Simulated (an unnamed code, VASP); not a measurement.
# One calculation of Si3S, two programs

```
CELL_PARAMETERS angstrom
-2.71534 2.71534 2.71534
2.71534 -2.71534 2.71534
2.71534 2.71534 -2.71534
ATOMIC_POSITIONS crystal
Si 0.00000 0.50000 0.50000
Si 0.50000 0.00000 0.50000
Si 0.50000 0.50000 0.00000
S 0.00000 0.00000 0.00000
```

Alike in both runs: task relaxation of cell and atoms; functional PBE; k mesh 4 × 4 × 4; occupations gaussian, width 0.1 eV; no spin polarisation.

|  | VASP | unnamed code |
| --- | --- | --- |
| version | VASP 6.6.1 | unnamed code |
| potentials or method | VASP PAW PBE potentials, release 64 (Si, S) | scalar-relativistic, plane waves, PAW |
| plane-wave cutoff (eV) | 600 | 420 |
| valence electrons in the cell | 18 | 18 |

```csv
,VASP,unnamed code,unnamed code less VASP
"gap on the k mesh at the Fermi level, each at its own relaxed structure (eV)",none,none,-
relaxed volume (Å³/atom),16.08,16.13,+0.055
relaxed cell length with the largest relative difference (Å),4.372,4.377,+0.0050
energy change over the relaxation (meV/atom),-185,-185,+0.6
```

A gap of «none» marks a metal or a gap that the smearing closes.

Caveats: the k mesh is coarse (spacing up to 0.41 Å⁻¹), so the values aren't converged; the volume moved by over 15 % (VASP).

Run times:

|  | VASP | unnamed code |
| --- | --- | --- |
| wall time | not given | 3.1 s |
| run on | 1 core | 1 thread |
| processor | AMD EPYC 9R45 (Zen 5) | Intel Xeon 6975P-C (Granite Rapids) |
| launch command | `mpirun -np 1 vasp_std > vasp.out` | `dft run input.yaml --threads 1 --pin off --max-ram 2048MiB --backend cpu --events-out ev --progress --plain --runs-dir out` |

Each time is that of a single run on a shared host, so it is rough. The unnamed code's time covers its whole relaxation, of 5 steps. The unnamed code was a development build.
